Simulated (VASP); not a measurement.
## From an unnamed-code input to VASP: MgF₂ (fluorite)

Unnamed-code input

```yaml
crystal:
  lattice:
    - [0.0, 2.4613375093, 2.4613375093]
    - [2.4613375093, 0.0, 2.4613375093]
    - [2.4613375093, 2.4613375093, 0.0]
  atoms:
    - { symbol: Mg, position: [0.0, 0.0, 0.0] }
    - { symbol: F, position: [0.25, 0.25, 0.25] }
    - { symbol: F, position: [0.75, 0.75, 0.75] }
kpoints:
  mp_grid: { grid: [10, 10, 10] }
  band_path:
    path:
      - [0.0, 0.0, 0.0]
      - [0.5, 0.0, 0.5]
      - [0.5, 0.25, 0.75]
      - [0.375, 0.375, 0.75]
      - [0.5, 0.5, 0.5]
      - [0.625, 0.25, 0.625]
    npoints: 1
hamiltonian:
  xc: pbesol
scf:
  occupations: { method: fixed }
  n_extra_bands: 4
output:
  forces: true
  stress: true
  eigenvalues: true
```

Write VASP inputs for this cell and level of theory.



INCAR

```
GGA = PS
SIGMA = 0.01
ISMEAR = 0
LWAVE = .FALSE.
LASPH = .TRUE.
PREC = Accurate
NBANDS = 15
LREAL = .FALSE.
NSW = 0
EDIFF = 1E-7
ENCUT = 520
ISIF = 2
IBRION = -1
NELM = 120
LCHARG = .FALSE.
```

KPOINTS

```
KPOINTS created by Atomic Simulation Environment
0
Gamma
10 10 10
0 0 0
```

KPOINTS_OPT

```
special points
6
Reciprocal
0.0000000000 0.0000000000 0.0000000000 1
0.5000000000 0.0000000000 0.5000000000 1
0.5000000000 0.2500000000 0.7500000000 1
0.3750000000 0.3750000000 0.7500000000 1
0.5000000000 0.5000000000 0.5000000000 1
0.6250000000 0.2500000000 0.6250000000 1
```

POSCAR

```
Mg F
 1.0000000000000000
    -0.0000000000000000    2.4613375093238576    2.4613375093238576
     2.4613375093238576    0.0000000000000000    2.4613375093238576
     2.4613375093238576    2.4613375093238576    0.0000000000000000
 Mg  F
   1   2
Cartesian
 -0.0000000000000000  0.0000000000000000  0.0000000000000000
  1.2306687546619288  1.2306687546619288  1.2306687546619288
  3.6920062639857858  3.6920062639857858  3.6920062639857858
```

VASP ran with the recommended PBE PAW datasets (16 valence electrons in the cell). Other inputs would serve too.

|  | unnamed code | VASP |
| --- | --- | --- |
| gap between bands v and c | 6.31 eV | 6.28 eV |
| least direct gap | 6.99 eV | 6.96 eV |
| pressure | 1.0 GPa | 0.1 GPa |

The two codes use different PAW datasets and cutoffs. VASP's cell holds 16 valence electrons and the unnamed code's 24. The unnamed code's stress includes a Pulay correction; VASP's doesn't.

Time and hardware: the PBEsol single point behind this (3 atoms in its input) took 29 s of wall time on one MPI rank of Intel Xeon Platinum 8488C. The command was `mpirun -np 1 vasp_std`. The host was shared with other jobs.
